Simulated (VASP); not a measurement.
Runs of VASP 6.6.1 on AlCl. It takes space group Fm-3m (No. 225, cubic). The conventional cell has a = 5.697 Å, b = 5.697 Å, c = 5.697 Å, α = 90.00°, β = 90.00°, γ = 90.00°. Al (site symmetry m-3m) is surrounded by 6 Cl at 2.85 Å. Cl (site symmetry m-3m) is surrounded by 6 Al at 2.85 Å. The cell was built by a generator and needn't be a form met in nature.

```csv
level,gap on the mesh (eV),pressure (GPa),relaxed volume (Å³/atom)
optB88-vdW,(b),0.0,28.31
rev-vdW-DF2,0.54,0.0,27.79
BLYP,1.37,0.0,31.59
r2SCAN,0.72,0.0,28.22
PW91,0.60,0.0,(d)
PBEsol,(c),0.0,(a)
SCAN,0.54,0.0,27.47
vdW-DF-cx,0.32,0.0,26.99
```

Alike in all rows: task relaxation of cell and atoms; potentials or basis VASP PAW PBE potentials, release 64 (Al, Cl); no spin polarisation; cell relaxed; k mesh 8 × 8 × 8; cutoff (eV) 600; smearing fermi-dirac 0.05 eV.

Q: Fill in the values left out.

A: (a) 26.00; (b) 0.74; (c) 0.02; (d) 28.10.

Caveats: the PAW data sets were made with another functional, which shifts forces and pressure a little; the volume moved by over 15 % at a fixed basis, so the end points are rough (some runs).

A k mesh can miss the band edges.

Timing: 8 timed runs behind this (inputs of 2 atoms) took 12 s to 1.7 min of wall time each (median 69 s), on one MPI rank of Intel Xeon 6975P-C (Granite Rapids). Among them: PW91 cell relaxation, 12 s; optB88-vdW cell relaxation, 1.7 min. This isn't a like-for-like benchmark. The hosts were shared with other jobs, which can slow a run.
